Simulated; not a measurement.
# TiTe, rocksalt type: one geometry, two states

An SCF can end in more than one state. Here TiTe, rocksalt type, a borrowed structure type, volume estimated, is run from each state found earlier: which lies lowest, and what else changes?

Computed, not measured: unnamed code, DFT, PBE, plane waves, PAW.

### Step 1. The structure

It takes space group Fm-3m (No. 225, cubic). The conventional cell has a = 5.862 Å, b = 5.862 Å, c = 5.862 Å, α = 90.00°, β = 90.00°, γ = 90.00°. Ti (site symmetry m-3m) has 6 Te at 2.93 Å as nearest neighbours. Te (site symmetry m-3m) is surrounded by 6 Ti at 2.93 Å.

Structure file:

```
Ti Te
1.0
     5.86222    2.93111    2.93111
     2.93111    5.86222    2.93111
     2.93111    2.93111    5.86222
Ti Te
2 2
Cartesian
  0.0000 0.0000 0.0000
  5.8622 5.8622 5.8622
  2.9311 2.9311 2.9311
  8.7933 8.7933 8.7933
```

The states: A, Ti1 up, Ti2 up (collinear spin); B, Ti1 up, Ti2 down (collinear spin). Each run reads its own saved solution as saved_state.

### Step 2. State A: the run

input.yaml reads:

```yaml
crystal:
  lattice:
    - [5.86222456, 2.93111228, 2.93111228]
    - [2.93111228, 5.86222456, 2.93111228]
    - [2.93111228, 2.93111228, 5.86222456]
  atoms:
    - { symbol: Ti, position: [0.0, 0.0, 0.0], spin: 1.0 }
    - { symbol: Ti, position: [0.5, 0.5, 0.5], spin: 1.0 }
    - { symbol: Te, position: [0.25, 0.25, 0.25] }
    - { symbol: Te, position: [0.75, 0.75, 0.75] }
kpoints:
  mp_grid: { grid: [5, 5, 5], shift: [0.0, 0.0, 0.0] }
magnetization:
  spin_polarized: true
scf:
  occupations: { method: fermi_dirac }
  lower_state_search: "off"
  max_iter: 200
hamiltonian:
  pseudopotentials: { kind: paw }
  xc: pbe
basis:
  ecutwfc: 420
  fft_grid_basis: typed
output:
  forces: true
  stress: true
  eigenvalues: true
  bader: true
  populations: true
  elf: true
  write_potential: true
  volumetric_format: npy
  dos:
    e_range: [-12, 8]
    de: 0.05
    projected: { site_lists: { Te: [Te], Ti: [Ti] } }
checkpoint:
  read: saved_state
```

### Step 4. Run from state B

Changes to input.yaml since step 2:

```diff
@@ -7,3 +7,3 @@
     - { symbol: Ti, position: [0.0, 0.0, 0.0], spin: 1.0 }
-    - { symbol: Ti, position: [0.5, 0.5, 0.5], spin: 1.0 }
+    - { symbol: Ti, position: [0.5, 0.5, 0.5], spin: -1.0 }
     - { symbol: Te, position: [0.25, 0.25, 0.25] }
@@ -12,2 +12,10 @@
   mp_grid: { grid: [5, 5, 5], shift: [0.0, 0.0, 0.0] }
+  band_path:
+    path:
+      - [1.125, 1.125, 0.75]
+      - [0.0, 0.0, 0.0]
+      - [1.0, 1.0, 1.0]
+      - [1.0, 1.25, 0.75]
+      - [0.5, 1.0, 0.5]
+    npoints: 13
 magnetization:
```

(Steps that only read results are left out.)

What does the calculation give? Wanted: for each run, free energy; largest site moment; size of the net moment; gap; pressure; largest force.

**Answer**, as computed:

```csv
state,free energy (meV/atom),largest site moment (μB),size of the net moment (μB/cell),gap (eV),pressure (GPa),largest force (eV/Å),SCF cycles
A,29.9,1.40,3.33,metal,-3.4,0.00,10
B,0.0,1.40,0.00,metal,-3.4,0.00,11
```

**Reading.** State B lies lowest, 29.9 meV per atom under state A. Every run converged, so convergence alone does not show that a state is the lowest.

Caveats: the k mesh is coarse for a cell without a gap.

Of two timed runs behind this (inputs of 4 atoms), the shorter needed 32 s of wall time and the longer 34 s, on one thread (processor not recorded). The program was a development build.
